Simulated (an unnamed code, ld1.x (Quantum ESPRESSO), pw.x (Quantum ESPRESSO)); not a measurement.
# Equation-of-state test of one PAW potential (Zn)

Zn, PAW, made with ld1.x (Quantum ESPRESSO) 7.5 (PBE, scalar-relativistic). Core [Ar] 3d10, reference 4s1.75 4p0.25. Waves: 4s (bound): rcut 1.95, rcutus 2.25 bohr; 4s channel at 0.2 Ry: rcut 1.95, rcutus 2.25 bohr; 4p (bound): rcut 2.70, rcutus 3.45 bohr; 4p channel at 0.3 Ry: rcut 2.70, rcutus 3.45 bohr. Local part: all-electron potential smoothed inside 1.80 bohr (lloc = -1). Core correction: Bessel-smoothed model core inside 1.30 bohr. Augmentation charge: BESSEL, radius 2.05 bohr.

Atomic tests: cutoffs needed: 6 Ry and 6 Ry (the cutoffs (Ry, on a coarse ladder) from which the occupation-weighted sum of valence levels, in a spherical-Bessel basis at the reference potential, stays within 10 and 1 mRy of its value at 400 Ry); ghost test: no extra level below or beside the all-electron valence levels (s, p, d, f tested) (spherical-Bessel basis up to 400 Ry, 20 bohr box); configuration tests: test run stopped at test 4 of 6 (negative rho).

Crystal test: sc Zn in pw.x 7.5, no spin, 12³ k-points, Fermi–Dirac smearing 0.01 Ry, cutoffs 40/320 Ry. The reference is all-electron LAPW (unnamed code) with the same functional, mesh and smearing; V0 and B0 come from Birch–Murnaghan fits to the pressures at five volumes. Errors are pseudo minus all-electron; Δ is the rms difference of the E(V) curves that follow from these fits, minima aligned, over ±6 % about the mean V0. Mesh and smearing are coarse, so the numbers serve the comparison and aren't converged zero-temperature values; the lattice is a test structure that the element need not adopt.

All-electron: a0 = 2.629 Å (V0 = 18.18 Å³/atom), B0 = 47.8 GPa.

Problem. How far does the potential miss the all-electron equation of state?

Solution. mean pressure error (GPa): -13.87. The pressure does not cross zero within the volumes sampled, so no fit is given. The largest radius (3.45 bohr) exceeds half the bond length (2.49 bohr), so the spheres overlap, which is one possible source of error among others. This is a poor potential for the solid. The pseudo pressure rises with volume over the whole range, a mechanical instability. Atomic configuration tests: test run stopped at test 4 of 6 (negative rho).

| V (Å³/atom) | P all-electron (GPa) | P pseudo (GPa) |
| --- | --- | --- |
| 17.368 | 2.47 | -14.07 |
| 17.825 | 1.00 | -14.05 |
| 18.282 | -0.26 | -13.98 |
| 18.739 | -1.33 | -13.88 |
| 19.196 | -2.24 | -13.74 |

Problem. At the middle volume, how do free energy and pressure move when the wave cutoff is lowered (ecutrho held at 320 Ry)?

Solution.

```json
{"cutoff (Ry)": "18", "shift of F (meV/atom)": "+0.9", "shift of P (GPa)": "-0.00"}
{"cutoff (Ry)": "24", "shift of F (meV/atom)": "+0.2", "shift of P (GPa)": "-0.00"}
{"cutoff (Ry)": "32", "shift of F (meV/atom)": "+0.0", "shift of P (GPa)": "+0.00"}
```

The 8 pw.x runs together took about 27 s on one core of a shared server CPU.
